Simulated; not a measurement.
# Structures of Al₂Cl: which is lowest?

Plane-wave DFT with scalar-relativistic PAW potentials, cutoff 420 eV, Γ-centred meshes chosen by cell and gap, Gaussian smearing with energies taken to zero width. Every cell was relaxed (cell and atoms) in a run of its own, within the symmetry of its start. Functional: PBE.

Relaxed structures (starts from databases or built by putting these elements on another compound's sites):
A. P6_222, 9 atoms in the computed cell, a = 6.499 Å, c = 5.573 Å; sites (symmetry × multiplicity) Al ..2 × 6, Cl 222 × 3; start: built
B. P4_2/nmc, 6 atoms in the computed cell, a = 3.519 Å, c = 10.496 Å; sites (symmetry × multiplicity) Al 2mm. × 4, Cl -4m2 × 2; start: built
C. R-3m, 3 atoms in the computed cell, a = 3.094 Å, c = 20.068 Å; sites (symmetry × multiplicity) Al 3m × 6, Cl -3m × 3; start: built

Question: Rank them by energy. Could pressure change the order?

Answer:
```tsv
structure	group	E − E(lowest) (meV/atom)	V (Å³/atom)	gap on mesh (eV)
B	P4_2/nmc	0.0	21.67	0.00
C	R-3m	43	18.48	0.00
A	P6_222	143	22.65	0.00
```

B is lowest, 43 meV/atom under C. C is denser by 3.18 Å³/atom, so pressure favours it: ΔE/ΔV, with ΔE in eV and 1 eV/Å³ = 160.2 GPa, gives about 2.1 GPa for equal enthalpy if both cells were rigid, a rough figure since the two compress differently. Other structures may lie lower than all of these, and vibrations aren't counted.

Spin polarisation was left out, and a magnetic state may lie lower.

Time and hardware: 3 timed runs behind this (PBE cell relaxation; inputs of 3 to 9 atoms) took 56 s to 2.5 min of wall time each, on one thread of Intel Xeon Platinum 8259CL (Skylake/Cascade Lake). Launch command: `dft run input.yaml --threads 1 --pin off --max-ram 2560MiB --backend cpu --events-out ev --progress --plain --runs-dir out`. The hosts were shared, so the times are rough. The program was a development build.
